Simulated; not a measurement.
The calculation used an electronic-structure code, DFT PBE, scalar-relativistic, plane waves, PAW. Cutoff 420 eV, Γ-centred meshes of about 0.25 Å⁻¹ or finer for metals and 0.3 Å⁻¹ for insulators (2π included), Gaussian smearing. No spin polarisation.

This relaxed Mg₂Si₃N cell comes from a structure search over trial cells.

```yaml
crystal:
  lattice:
    - [3.21795, 0.00000, 0.00000]
    - [-1.60897, 2.78682, 0.00000]
    - [0.00000, 0.00000, 10.20852]
  atoms:
    - { symbol: Mg, position: [0.66667, 0.33333, 0.89848] }
    - { symbol: Mg, position: [0.33333, 0.66667, 0.10152] }
    - { symbol: Si, position: [0.33333, 0.66667, 0.66255] }
    - { symbol: Si, position: [0.00000, 0.00000, 0.50000] }
    - { symbol: Si, position: [0.66667, 0.33333, 0.33745] }
    - { symbol: N, position: [0.00000, 0.00000, 0.00000] }
```

Wave vectors count in units of this cell's reciprocal vectors.

Q: Is it a true minimum?

A: No. The phonons on a 3×3×1 q mesh of the computed 6-atom cell go imaginary, to 89i cm⁻¹ at q = (0.00, 0.33, 0.00). (Phonon run: 12×12×4 k mesh, Gaussian smearing of 0.10 eV.) A kick in a repeat of the cell lowered it by 2 meV/atom on a coarse mesh, into C2/m, which no converged run confirmed. The optical modes at Γ run from 63 to 486 cm⁻¹, and the highest mode on the mesh lies at 598 cm⁻¹. Mg has 3 N at 2.13 Å; Si on a site of symmetry 3m has 3 Si at 2.49 Å; around Si on a site of symmetry -3m lie 6 Si at 2.49 Å; N has 6 Mg at 2.13 Å.

Phonons of metals hang on the k mesh and the smearing.

Wall times, where recorded: PBE cell relaxation (6 atoms), 55 s on one thread; PBE phonon run, 7 min on 3 threads. They ran on Arm Neoverse V2. Launch command of the longer: `dft run input.yaml --threads 3 --pin off --max-ram 7680MiB --backend cpu --events-out ev --progress --plain --runs-dir out`. The times give a sense of scale, and aren't a controlled comparison. The hosts were shared, and the program was a development build.
